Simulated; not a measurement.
Theory: DFT PBE, scalar-relativistic, plane waves, PAW. All cells share a 420 eV cutoff and Γ-centred k meshes spaced at most about 0.3 Å⁻¹ (about 0.25 or finer for metals, 2π included). No spin polarisation.

These are static total energies at zero pressure.

Compare these two cells of Cs2H, each relaxed at this level.

1.

```cif
data_structure
_symmetry_space_group_name_H-M 'I4/mmm'
_symmetry_Int_Tables_number 139
_cell_length_a 7.5092
_cell_length_b 7.5092
_cell_length_c 10.6927
_cell_angle_alpha 90.000
_cell_angle_beta 90.000
_cell_angle_gamma 90.000
_cell_volume 602.94
loop_
_atom_site_label
_atom_site_type_symbol
_atom_site_symmetry_multiplicity
_atom_site_Wyckoff_symbol
_atom_site_fract_x
_atom_site_fract_y
_atom_site_fract_z
_atom_site_occupancy
Cs1 Cs 4 e 0.50000 0.50000 0.25376 1
H1 H 2 a 0.00000 0.00000 0.00000 1
```

2.

```cif
data_structure
_symmetry_space_group_name_H-M 'P6_3/mmc'
_symmetry_Int_Tables_number 194
_cell_length_a 4.6895
_cell_length_b 4.6895
_cell_length_c 17.3919
_cell_angle_alpha 90.000
_cell_angle_beta 90.000
_cell_angle_gamma 120.000
_cell_volume 331.23
loop_
_atom_site_label
_atom_site_type_symbol
_atom_site_symmetry_multiplicity
_atom_site_Wyckoff_symbol
_atom_site_fract_x
_atom_site_fract_y
_atom_site_fract_z
_atom_site_occupancy
Cs1 Cs 4 f 0.33333 0.66667 0.36215 1
H1 H 2 b 0.00000 0.00000 0.25000 1
```

Problem. Which is lower in energy, and by how much?

Solution. Cell 2 is lower, by 218 meV/atom. Cell 1 has space group I4/mmm (No. 139), 100.5 Å³/atom and no gap on its mesh; cell 2 has space group P6_3/mmc (No. 194), 55.2 Å³/atom and no gap. Counting H atoms around Cs (those within 1.25 times the shortest such distance or 1.15 times the sum of covalent radii), cell 1 has Cs 1 and cell 2 has Cs 3. The denser one is the lower, and pressure would at first widen the difference. In cell 1, Cs has 1 H at 2.63 Å and 6 Cs at 5.27–5.43 Å; H is surrounded by 2 Cs at 2.63 Å. In cell 2, Cs has 3 H at 3.34 Å, 1 Cs at 3.90 Å and 6 Cs at 4.69 Å; H has 6 Cs at 3.34 Å. Both come from invented guesses.

With hydrogen, zero-point motion can shift such differences by 10 meV/atom or more. Cells relaxed within their symmetry can be saddle points.
